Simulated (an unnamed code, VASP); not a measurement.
# One calculation of AgO, two programs

```
Ag O
1.0
     2.85943    0.00000    0.00000
     0.00000    2.85943    0.00000
     0.00000    0.00000    2.85943
Ag O
1 1
Direct
  0.00000 0.00000 0.00000
  0.50000 0.50000 0.50000
```

The cell was built by a generator and needn't be a form met in nature.

Alike in both runs: functional PBE; dispersion D4; k mesh 6 × 6 × 6; no spin polarisation.

The unnamed code relaxed the structure, and its values are those at the end. VASP's run is a single point on that final structure, the one shown.

|  | VASP | unnamed code |
| --- | --- | --- |
| version | VASP 6.6.1 | unnamed code |
| potentials or method | VASP PAW PBE potentials, release 64 (Ag, O) | PAW plane waves |
| plane-wave cutoff (eV) | 520 | 420 |
| occupations | fermi-dirac, width 0.1 eV | fermi-dirac |
| valence electrons in the cell | 17 | 25 |

```csv
,VASP,unnamed code,unnamed code less VASP
gap on the k mesh at the Fermi level (eV),none,none,-
pressure (GPa),-0.4,0.0,+0.37
dispersion energy (meV/atom),-378.6,-378.7,-0.11
```

A gap of «none» marks a metal or a gap that the smearing closes. The two sets of potentials don't hold the same shells in valence.

Caveats: the k mesh is coarse (spacing up to 0.37 Å⁻¹), so the values aren't converged; an odd number of electrons without spin polarisation forces a metal; a magnetic or distorted state may lie lower; pairwise dispersion overbinds metals, which lowers pressure and volume.
